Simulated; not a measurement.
**Equation of state of palladium, hcp**

Level of theory: DFT, revPBE, plane waves (420 eV) with PAW, scalar-relativistic. (PAW data from PBE, frozen cores regenerated.)

The cell is scaled uniformly from the relaxed one, with fractional coordinates and shape fixed. Energies are extrapolated to zero smearing, pressures are those at the given smearing. Magnetic state: spin not included.

```json
{"V (Å³/atom)": "13.866", "E − E₀ (meV/atom)": "134.9", "P (GPa)": "27.15"}
{"V (Å³/atom)": "14.496", "E − E₀ (meV/atom)": "53.2", "P (GPa)": "15.62"}
{"V (Å³/atom)": "15.127", "E − E₀ (meV/atom)": "11.3", "P (GPa)": "6.75"}
{"V (Å³/atom)": "15.757", "E − E₀ (meV/atom)": "0.0", "P (GPa)": "-0.08"}
{"V (Å³/atom)": "16.387", "E − E₀ (meV/atom)": "12.3", "P (GPa)": "-5.32"}
{"V (Å³/atom)": "17.018", "E − E₀ (meV/atom)": "42.5", "P (GPa)": "-9.32"}
{"V (Å³/atom)": "17.648", "E − E₀ (meV/atom)": "86.5", "P (GPa)": "-12.34"}
```

Problem. Fit a third-order Birch-Murnaghan equation.

Solution. V₀ = 15.72 Å³/atom, B₀ = 151 GPa, B₀′ = 5.6.

Timing: 7 timed runs behind this (revPBE equation of state; inputs of 2 atoms) took 4.8 to 7.5 s of wall time each (median 5.5 s), on 2 threads (processor not recorded). The program was a development build.
